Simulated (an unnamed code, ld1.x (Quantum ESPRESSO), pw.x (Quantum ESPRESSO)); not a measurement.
## copper (Cu): does the PAW potential hold in the solid?

```
Element                 : Cu (Z = 29)
Generator               : ld1.x (Quantum ESPRESSO) 7.5
Type                    : PAW
Functional              : PBE
Relativity              : scalar-relativistic
Frozen core             : [Ne]
Valence charge          : 19
Reference configuration : 3s2 3p6 3d10 4s1 4p0
Partial waves           : 3s (bound): rcut 1.10, rcutus 1.30 bohr; 4s (bound): rcut 1.10, rcutus 1.30 bohr; 3p (bound): rcut 1.15, rcutus 1.55 bohr; 4p (bound, empty): rcut 1.15, rcutus 1.55 bohr; 3d (bound): rcut 1.30, rcutus 1.70 bohr; 3d channel at 1.25 Ry: rcut 1.30, rcutus 1.70 bohr
Local potential         : all-electron potential smoothed inside 1.15 bohr (lloc = -1)
Core correction         : Bessel-smoothed model core, default radius (core density twice the valence density)
Augmentation charge     : PSQ, radius 0.80 bohr
```

Atomic tests: configuration tests: test run stopped at test 2 of 7 (negative rho); lowest eigenvalue of the overlap operator: -1.24 (p channel); it is negative, so in a basis up to 400 Ry S is not positive definite; density cutoff estimated by the generator: 670 Ry.

Crystal test: bcc Cu in pw.x 7.5, no spin, 16³ k-points, Fermi–Dirac smearing 0.01 Ry, cutoffs 75/900 Ry. The lattice is a test structure that the element need not adopt, and mesh and smearing are coarse.

pw.x input:

```
&control
  calculation='scf', prefix='x', pseudo_dir='./', outdir='./tmp', tstress=.true., disk_io='none'
/
&system
  ibrav=0, nat=1, ntyp=1, ecutwfc=75, ecutrho=900, nbnd=18,
  occupations='smearing', smearing='fd', degauss=0.01
/
&electrons
  conv_thr=1e-09, mixing_beta=0.4, electron_maxstep=70
/
ATOMIC_SPECIES
Cu 1.0 Cu.UPF
CELL_PARAMETERS angstrom
  -1.44301036 1.44301036 1.44301036
  1.44301036 -1.44301036 1.44301036
  1.44301036 1.44301036 -1.44301036
ATOMIC_POSITIONS crystal
Cu 0.0000 0.0000 0.0000
K_POINTS automatic
16 16 16 0 0 0
```

```bash
pw.x < Cu.scf.in > Cu.scf.out
```

How does the run end?

Failed (cdiaghg: S matrix not positive definite). The atomic test gives a lowest overlap eigenvalue of -1.24 in the p channel. The ghost test of this file was not conclusive. Its overlap operator is not positive definite. Atomic configuration tests: test run stopped at test 2 of 7 (negative rho). The log shows:

```
Message from routine setup:
     using ibrav=0 with symmetry is DISCOURAGED, use correct ibrav instead
     lattice parameter (alat)  =       4.7231  a.u.
     unit-cell volume          =      81.1082 (a.u.)^3
     number of electrons       =        19.00
     number of Kohn-Sham states=           18
     kinetic-energy cutoff     =      75.0000  Ry
     charge density cutoff     =     900.0000  Ry
     scf convergence threshold =      1.0E-09
     Exchange-correlation= SLA  PW   PBX  PBC
     number of k points=   145  Fermi-Dirac smearing, width (Ry)=  0.0100
     iteration #  1     ecut=    75.00 Ry     beta= 0.40
     Error in routine cdiaghg (70):
     S matrix not positive definite
```
